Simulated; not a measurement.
**Polymorphs of Ir3Rh2**

The calculation used an electronic-structure code, DFT PBE, scalar-relativistic, plane waves, PAW. Settings: cutoff 420 eV, Γ-centred meshes spaced at most about 0.3 Å⁻¹, and about 0.25 Å⁻¹ or finer for metals (2π included), Gaussian smearing. No spin polarisation.

The zero of energy is the elements' standard structures at the same level; no fitted shifts are applied.

Temperature and zero-point effects are left out. Only the structures computed here compete, so a lower one can exist. The k mesh leaves some 4 meV/atom of noise in the energy of each metallic cell. These runs have no spin–orbit coupling, which can matter for Ir.

Invented guesses were relaxed alike, and ends that match in structure were merged. ΔE counts from the first row. Coordination counts all near atoms (those within 1.25 times the shortest distance at each site). The ends were matched against large subsets of the Crystallography Open Database and the Materials Project, so a missing match doesn't prove that a structure is unreported.

```tsv
#	reached from	type and space group	atoms	Å³/atom	coordination	ΔE (meV/atom)	gap on mesh (eV)	in databases
1	Ir and Rh ordered on fcc sites	R-3m (No. 166)	5	14.3	Ir 12, Rh 12	0	0.00	no match
2	Ir and Rh ordered on fcc sites	I4/mmm (No. 139)	5	14.3	Ir 12, Rh 12	8	0.00	no match
3	Ir and Rh ordered on hcp sites	P-3m1 (No. 164)	10	14.4	Ir 12, Rh 12	66	0.00	no match
4	Ir and Rh ordered on hcp sites	P6_3/mmc (No. 194)	10	14.4	Ir 12, Rh 12	66	0.00	no match
```

The lowest: Space group R-3m (No. 166), trigonal, a = 2.725 Å, c = 33.371 Å. Around Ir on a site of symmetry 3m lie 9 Ir at 2.72 Å and 3 Rh at 2.73 Å; around Ir on a site of symmetry -3m lie 6 Rh at 2.72 Å and 6 Ir at 2.72 Å; around Rh lie 6 Ir at 2.72–2.73 Å and 6 Rh at 2.72 Å. Its energy over the elements is −0.02 eV/atom. The formation energy is too near zero to say whether this cell lies below the elements. An observed structure of this formula, if there is one, may be missing.

```cif
data_structure
_symmetry_space_group_name_H-M 'P 1'
_symmetry_Int_Tables_number 1
_cell_length_a 11.2343
_cell_length_b 11.2343
_cell_length_c 11.2343
_cell_angle_alpha 13.931
_cell_angle_beta 13.931
_cell_angle_gamma 13.931
_cell_volume 71.53
loop_
_atom_site_label
_atom_site_type_symbol
_atom_site_fract_x
_atom_site_fract_y
_atom_site_fract_z
_atom_site_occupancy
Ir1 Ir 0.30003 0.30003 0.30003 1
Ir2 Ir 0.50000 0.50000 0.50000 1
Ir3 Ir 0.69997 0.69997 0.69997 1
Rh1 Rh 0.89987 0.89987 0.89987 1
Rh2 Rh 0.10013 0.10013 0.10013 1
```

The second: Space group I4/mmm (No. 139), tetragonal, a = 2.726 Å, c = 19.265 Å. Ir on a site of symmetry 4mm has 4 Rh at 2.72 Å and 8 Ir at 2.73 Å; around Ir on a site of symmetry 4/mmm lie 12 Ir at 2.73 Å; Rh is surrounded by 4 Ir at 2.72 Å and 8 Rh at 2.73–2.74 Å. Counting all near atoms, the first and the second both have Ir 12, Rh 12. Shaken at random and relaxed again, row 3 came back. Shaken at random and relaxed again, row 4 came back. Cells without such a test can be saddle points. Some candidate types were left out of the draw beforehand, so a known form may be missing.
